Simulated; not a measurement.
# AsRhS: a single point and what it writes

Aim: for AsRhS, a borrowed structure type, volume estimated, find gap or metal, charges, bonding, and the stress on the cell. The atoms and the cell stay fixed.

Computed, not measured: unnamed code, DFT, LDA, no spin polarisation, plane waves, PAW.

## Step 1: The system as given

It takes space group P2_13 (No. 198, cubic). Conventional cell: a = 5.801 Å, b = 5.801 Å, c = 5.801 Å, α = 90.00°, β = 90.00°, γ = 90.00°. Rh (site symmetry 3) is surrounded by 3 S at 2.39 Å and 3 As at 2.45 Å. Around As (site symmetry 3) lie 1 S at 2.34 Å and 3 Rh at 2.45 Å. S (site symmetry 3) is surrounded by 1 As at 2.34 Å and 3 Rh at 2.39 Å.

Structure file:

```
Rh As S
1.0
     5.80083    0.00000    0.00000
     0.00000    5.80083    0.00000
     0.00000    0.00000    5.80083
Rh As S
4 4 4
Direct
  0.99440 0.99440 0.99440
  0.50560 0.00560 0.49440
  0.49440 0.50560 0.00560
  0.00560 0.49440 0.50560
  0.61820 0.61820 0.61820
  0.88180 0.38180 0.11820
  0.11820 0.88180 0.38180
  0.38180 0.11820 0.88180
  0.38490 0.38490 0.38490
  0.11510 0.61510 0.88490
  0.88490 0.11510 0.61510
  0.61510 0.88490 0.11510
```

It is a restart: the density comes from an earlier run on this cell.

## Step 2: Self-consistent run

Input file input.yaml:

```yaml
crystal:
  lattice:
    - [5.80082589, 0.0, 0.0]
    - [0.0, 5.80082589, 0.0]
    - [0.0, 0.0, 5.80082589]
  atoms:
    - { symbol: Rh, position: [0.9944, 0.9944, 0.9944] }
    - { symbol: Rh, position: [0.5056, 0.0056, 0.4944] }
    - { symbol: Rh, position: [0.4944, 0.5056, 0.0056] }
    - { symbol: Rh, position: [0.0056, 0.4944, 0.5056] }
    - { symbol: As, position: [0.6182, 0.6182, 0.6182] }
    - { symbol: As, position: [0.8818, 0.3818, 0.1182] }
    - { symbol: As, position: [0.1182, 0.8818, 0.3818] }
    - { symbol: As, position: [0.3818, 0.1182, 0.8818] }
    - { symbol: S, position: [0.3849, 0.3849, 0.3849] }
    - { symbol: S, position: [0.1151, 0.6151, 0.8849] }
    - { symbol: S, position: [0.8849, 0.1151, 0.6151] }
    - { symbol: S, position: [0.6151, 0.8849, 0.1151] }
  symmetry: { tolerance: 0.0003 }
kpoints:
  mp_grid: { grid: [5, 5, 5], shift: [0, 0, 0] }
  band_path:
    path:
      - [0.0, 0.0, 0.0]
      - [0.0, 0.5, 0.0]
      - [0.5, 0.5, 0.0]
      - [0.0, 0.0, 0.0]
      - [0.5, 0.5, 0.5]
      - [0.0, 0.5, 0.0]
      - [0.5, 0.5, 0.5]
      - [0.5, 0.5, 0.0]
      - [0.5, 0.0, 0.0]
    npoints: 7
magnetization:
  spin_polarized: false
scf:
  occupations: { method: fermi_dirac, width: 0.0242 }
  lower_state_search: "off"
  max_iter: 200
hamiltonian:
  pseudopotentials: { kind: paw }
  xc: lda
basis:
  ecutwfc: 420
  fft_grid_basis: typed
output:
  forces: true
  stress: true
  eigenvalues: true
  bader: true
  populations: true
  elf: true
  write_potential: true
  volumetric_format: npy
  dos:
    e_range: [-12, 8]
    de: 0.05
    projected: { site_lists: { As: [As], Rh: [Rh], S: [S] } }
checkpoint:
  read: saved_state
```

**Question.** What will these runs give? Wanted: largest force; pressure; gap; least direct gap; Bader charges.

The runs gave:

```
                                      quantity                          value
                                 largest force                0.249 eV/Å on S
                                      pressure                       -6.8 GPa
formation energy (elements from separate runs)                  -0.73 eV/atom
                           gap (mesh and path)              1.13 eV, indirect
                              least direct gap                        1.49 eV
                                 Bader charges  Rh +0.08, As +0.35, S -0.43 e
```

What this shows: There is a gap of 1.13 eV, with the least direct gap at 1.49 eV; within 0.7 eV of the edges the states project mainly on Rh d (35 %), As p (30 %) and S p (29 %) below and Rh d (46 %), S p (22 %) and As p (15 %) above. Gaps from semilocal functionals tend to lie below the measured ones. The pressure of -6.8 GPa says the cell is too large. Set against separate runs on the elements (Rh fcc, As grey arsenic (A7), alpha-S8 (Fddd)), it forms at -0.73 eV per atom, which says nothing yet of rival compounds. S feels the largest force, 0.25 eV/Å, so the positions are not relaxed.

Cost: the run behind this (12 atoms in its input) took 2.5 min on one thread (processor not recorded). The program was a development build.
